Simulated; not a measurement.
The calculation used DFT PBE, scalar-relativistic, plane waves, PAW. All cells share a 420 eV cutoff and Γ-centred k meshes spaced at most about 0.3 Å⁻¹ (about 0.25 or finer for metals, 2π included). No spin polarisation.

These are static total energies at zero pressure.

Task: Order these relaxed structures of InSe5 by energy, lowest first, with the energy over the lowest of them.
A.

Space group P4/mmm (No. 123). a = 4.183 Å, b = 4.183 Å, c = 9.621 Å, α = 90.00°, β = 90.00°, γ = 90.00°
```
atom  site  symmetry       x       y       z
  In    1c     4/mmm  0.5000  0.5000  0.0000
  Se    2e      mmm. 0.0000  0.5000  0.5000
  Se    2h       4mm  0.5000  0.5000  0.3146
  Se    1a     4/mmm  0.0000  0.0000  0.0000
```

B.

Space group F-43m (No. 216). a = 8.271 Å, b = 8.271 Å, c = 8.271 Å, α = 90.00°, β = 90.00°, γ = 90.00°
| atom | site | symmetry | x | y | z |
| --- | --- | --- | --- | --- | --- |
| In | 4a | -43m | 0.0000 | 0.0000 | 0.0000 |
| Se | 16e | .3m | 0.6185 | 0.1185 | 0.8815 |
| Se | 4d | -43m | 0.2500 | 0.2500 | 0.7500 |

C.

Space group P-62m (No. 189). a = 6.578 Å, b = 6.578 Å, c = 3.812 Å, α = 90.00°, β = 90.00°, γ = 120.00°
```json
{"atom": "In", "site": "1a", "symmetry": "-62m", "x": "0.0000", "y": "0.0000", "z": "0.0000"}
{"atom": "Se", "site": "2c", "symmetry": "-6..", "x": "0.6667", "y": "0.3333", "z": "0.0000"}
{"atom": "Se", "site": "3g", "symmetry": "m2m", "x": "0.3558", "y": "0.0000", "z": "0.5000"}
```

Result: C (0 meV/atom), A (59 meV/atom), B (341 meV/atom). Counting Se atoms around In (those within 1.25 times the shortest such distance or 1.15 times the sum of covalent radii, 1.27 where that leaves under three; the shortest distance is added where it exceeds 1.18 times the sum of covalent radii): C has In 6; A has In 6; B has In 16 from 3.4 Å. All come from invented guesses. Even the lowest of the cells shown lies +0.17 eV/atom against the elements.

In P-62m, P4/mmm, F-43m an odd number of electrons in the primitive cell allows no gap without spin; a larger cell or a magnetic state could open one. Cells relaxed within their symmetry can be saddle points. Some types were kept out of the candidates beforehand, so the set may lack a known form.
